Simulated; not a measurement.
**Relaxation of CeTe2 in the fluorite structure, step by step**

Computed with an electronic-structure code (plane waves, PAW, 420 eV cutoff): PBE, scalar-relativistic, no spin polarisation, Γ-centred 6×6×6 mesh, 0.05 eV Gaussian smearing; PAW files: the program's generated set soft_2.

The start was a prototype's sites filled with these elements, not a measured cell.

```yaml
crystal:
  lattice:
    - [0.0, 3.7338770393, 3.7338770393]
    - [3.7338770393, 0.0, 3.7338770393]
    - [7.4677540786, 7.4677540786, 0.0]
  atoms:
    - { symbol: Ce, position: [0.0443689073, -0.0147169141, -0.0066822814] }
    - { symbol: Te, position: [0.2356864502, 0.289925183, 0.1223933879] }
    - { symbol: Te, position: [0.7616380526, 0.7604861601, 0.372302951] }
    - { symbol: Ce, position: [-0.0037531969, -0.02788604, 0.5006897489] }
    - { symbol: Te, position: [0.2248734756, 0.2572176301, 0.6406657322] }
    - { symbol: Te, position: [0.813430201, 0.7225678318, 0.868609353] }
basis:
  ecutwfc: 420
  ecutrho_ratio: 4
kpoints:
  mp_grid: { grid: [6, 6, 6] }
hamiltonian:
  xc: pbe
scf:
  occupations: { method: gaussian, width: 0.05 }
output:
  forces: true
  stress: true
  eigenvalues: true
relax:
  f_tol: 0.02
  max_steps: 80
  cell: { stress_tol: 0.2 }
```

Launched as:
```sh
dft run input.yaml --threads 2 --pin off --max-ram 2662MiB --backend cpu --events-out ev --progress --plain --runs-dir out
```

Positions (Å) and forces (eV/Å) at the first step:

```xyz
6
Lattice="0.000 3.734 3.734 3.734 0.000 3.734 7.468 7.468 0.000" Properties=species:S:1:pos:R:3:forces:R:3 pbc="T T T"
Ce   -0.105    0.116    0.111    0.695    0.015    0.072
Te    1.997    1.794    1.963   -0.718    0.804   -0.374
Te    5.620    5.624    5.683   -0.181   -0.325   -0.504
Ce    3.635    3.725   -0.118    0.610    0.012    0.754
Te    5.745    5.624    1.800   -0.906   -0.075    0.253
Te    9.185    9.524    5.735    0.501   -0.430   -0.201
```

**Question.** Where does the relaxation end?

**Answer.** After 4 further evaluations the energy is 64.3 meV/atom lower and the largest force component 0.001 eV/Å; space group R-3m.
```xyz
6
Lattice="0.010 3.722 3.723 3.736 -0.004 3.737 7.473 7.474 -0.009" Properties=species:S:1:pos:R:3 pbc="T T T"
Ce   -0.010    0.046    0.040
Te    1.866    1.906    1.901
Te    5.597    5.638    5.634
Ce    3.727    3.781    0.035
Te    5.603    5.642    1.896
Te    9.333    9.376    5.630
```

The course:

```
step  E − E(end) (meV/atom)  largest force component (eV/Å)  P (GPa)  a (Å)  b (Å)   c (Å)  accepted
   1                  64.29                           0.906     0.91  5.280  5.280  10.561       yes
   2                   3.19                           0.131    -0.35  5.252  5.322  10.621       yes
   3                   0.17                           0.010     0.18  5.242  5.289  10.573       yes
   4                  -0.01                           0.001     0.01  5.265  5.285  10.569       yes
   5                   0.00                           0.001     0.01  5.265  5.285  10.569       yes
```

Late in the path the plane-wave basis is renewed for the changed cell, which shifts energy and pressure at the same geometry (Pulay error), so rows before the renewal hold an offset.

Step 2 in full:

```xyz
6
Lattice="0.039 3.711 3.716 3.755 -0.017 3.772 7.499 7.522 -0.023" Properties=species:S:1:pos:R:3:forces:R:3 pbc="T T T"
Ce   -0.026    0.112    0.089    0.029   -0.131   -0.089
Te    1.890    1.929    1.906   -0.016    0.019    0.097
Te    5.659    5.585    5.619   -0.107    0.103    0.022
Ce    3.733    3.753   -0.020    0.098    0.041    0.072
Te    5.649    5.627    1.870    0.006   -0.020   -0.049
Te    9.368    9.455    5.691   -0.011   -0.012   -0.054
```

It ran for 7.3 min on 2 threads of Arm Neoverse V2, on a shared host, peak memory 1.3 GiB.

No spin–orbit coupling, a notable omission for heavy elements. The k-mesh is coarse, so small energy differences aren't converged.
